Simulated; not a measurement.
# GdTl3 (AuCu3-type structure)

Level of theory: DFT, PBE+U (U_eff = 6 eV on Gd 4f), scalar-relativistic, collinear spin; plane waves to 420 eV with PAW datasets, Γ-centred 6×6×6 mesh, 0.05 eV Gaussian smearing; PAW files: the program's generated set soft_2.

```cif
data_structure
_symmetry_space_group_name_H-M 'P 1'
_symmetry_Int_Tables_number 1
_cell_length_a 4.8035
_cell_length_b 4.8035
_cell_length_c 4.8035
_cell_angle_alpha 90.000
_cell_angle_beta 90.000
_cell_angle_gamma 90.000
_cell_volume 110.84
loop_
_atom_site_label
_atom_site_type_symbol
_atom_site_fract_x
_atom_site_fract_y
_atom_site_fract_z
_atom_site_occupancy
Gd1 Gd 0.00000 0.00000 0.00000 1
Tl1 Tl 0.00000 0.50000 0.50000 1
Tl2 Tl 0.50000 0.50000 0.00000 1
Tl3 Tl 0.50000 0.00000 0.50000 1
```

The compound is reported in the structure type of the start.

The geometry is fixed. Moments are started on Gd in several ways. q is the propagation vector of an order in a doubled cell, in units of this cell's reciprocal vectors; doubled cells take an equivalent mesh or are counted from a ferromagnetic run in the same cell, unless said otherwise. Energies count from the first row, the state in which the cell was relaxed.

The starts:
- ferromagnetic
- no spin polarisation
- antiparallel, q = (0, 0, 1/2)
- antiparallel, q = (0, 1/2, 1/2)
- antiparallel, q = (1/2, 1/2, 1/2)

Q: Which start ends lowest?

A: Lowest: antiparallel, q = (0, 0, 1/2), though «antiparallel, q = (0, 1/2, 1/2)» lies within 0.6 meV/atom, too near to part.

```csv
start,largest typed moment (μB),ΔE (meV/atom),gap on the mesh (eV),P (GPa),final spin moments (μB)
ferromagnetic,7.90*,0.0,metal,0.0,Gd 7.18
no spin polarisation,0.00,2081.1,metal,3.2,none
"antiparallel, q = (0, 0, 1/2)",7.00*,-3.1,metal,0.1,"Gd 7.22, -7.22"
"antiparallel, q = (0, 1/2, 1/2)",7.00*,-2.5,metal,0.0,"Gd 7.22, -7.22"
"antiparallel, q = (1/2, 1/2, 1/2)",7.00*,-1.0,metal,0.0,"Gd 7.20, -7.20"
```

A star marks runs that didn't start from the typed moments alone: they went on from the state of an earlier run.

The program noted a lower state or an instability beside: antiparallel, q = (1/2, 1/2, 1/2). The lower rows of the table may be what it saw.

The row without spin polarisation prices the pairing of the open shell's electrons, in one of several fillings that the shell can take under U, not a magnetic ordering energy.

Only orders that fit these small cells were tried, so the real crystal's order may be another.

Spin–orbit coupling, which matters for such heavy elements, is left out. Site moments are of spin, integrated over atomic spheres.

The Gd spin moment stays between 7.18 and 7.22 μB in every polarised state, as expected for trivalent Gd with a half-filled 4f shell. The small excess over the pure 4f spin value probably comes from Gd d states polarised by exchange with the f electrons. The localised 4f shells barely overlap, so their coupling must run mainly through the conduction electrons, an indirect exchange that fits both the metallic state and the small energy differences between orders.

All three antiparallel orders fall below the ferromagnetic one, but the gain shrinks as more nearest Gd neighbours become antiparallel. Antiferromagnetic coupling between nearest neighbours alone would give the reverse sequence. The two lowest orders instead share antiparallel alignment across most face diagonals of the Gd sublattice, whereas q = (1/2, 1/2, 1/2) leaves all those pairs parallel. This suggests that antiferromagnetic second-neighbour exchange dominates, and that a model limited to nearest neighbours would be inadequate for this compound.

Timing: 7 of the runs behind this (inputs of 4 to 8 atoms) needed 7.9 s to 2.9 min of wall time each (median 14 s), on 2 threads of Arm Neoverse V2. Launch command: `dft run input.yaml --threads 2 --pin off --max-ram 2662MiB --backend cpu --events-out ev --progress --plain --runs-dir out`. The hosts were shared with other jobs. The program was a development build.
